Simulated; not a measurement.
CdI2-type TiSe2

Level of theory: DFT, PBEsol, scalar-relativistic, no spin polarisation; plane waves to 420 eV with PAW datasets, Γ-centred 10×10×6 mesh, 0.05 eV Gaussian smearing. The datasets are the program's generated set soft_2.

```xyz
3
Lattice="3.4775 0.0000 0.0000 -1.7387 3.0116 0.0000 0.0000 0.0000 5.9350" Properties=species:S:1:pos:R:3 pbc="T T T"
Ti    0.0000    0.0000    0.0000
Se    0.0000    2.0077    1.5433
Se    1.7387    1.0039    4.3917
```

The compound is reported in the structure type of the start.

The cell has space group P-3m1 (read at 0.01 Å). In it the stress is 0.02, 0.02, 0.01, 0.00, 0.00, 0.00 GPa and the largest force component 0.002 eV/Å. Each change below starts from this cell, without further relaxation. Stress is in GPa, positive in compression, in the order xx, yy, zz, yz, xz, xy; energies are counted from the cell above and are free energies with the smearing's entropy, which match forces and stress in a metal.

**Question.** One atom was moved along a Cartesian axis, and these forces appeared. Which atom, and about how far?
```tsv
atom	Fx (eV/Å)	Fy	Fz
Ti1	0.000	0.040	-0.003
Se2	0.000	-0.076	0.005
Se3	0.000	0.036	-0.002
```

**Answer.** Atom 2 (Se) is moved by 0.02 Å along y; the energy changes by 0.8 meV per cell.

**Question.** What stress follows from an engineering strain of -2 % in yz, atoms carried along?

**Answer.** -0.41, 0.52, 0.07, 1.53, 0.00, 0.00 GPa; the energy changes by 5.9 meV per cell.
```
atom  Fx (eV/Å)      Fy      Fz
 Ti1      0.000   0.000   0.000
 Se2      0.000   0.166   0.009
 Se3      0.000  -0.166  -0.009
```
The change of the stress over the strain gives a clamped-atom stiffness of about 76 GPa for this component.
In a harmonic crystal the energy would rise by V(½Cε² − σ₀ε), with σ₀ the stress of the unstrained cell, = 5.9 meV, which matches.

The structure is layered, and this functional has no dispersion term, so the layers' spacing is poorly fixed, often too long, and so is what hangs on it.

Timing: 3 timed runs behind this (PBEsol single point; inputs of 3 atoms) needed 3.3 to 6.7 s of wall time each, on 4 threads (processor not recorded). Launch command: `dft run input.yaml --threads 4 --pin off --max-ram 4096MiB --backend cpu --events-out ev --progress --plain --runs-dir out`. The program was a development build.
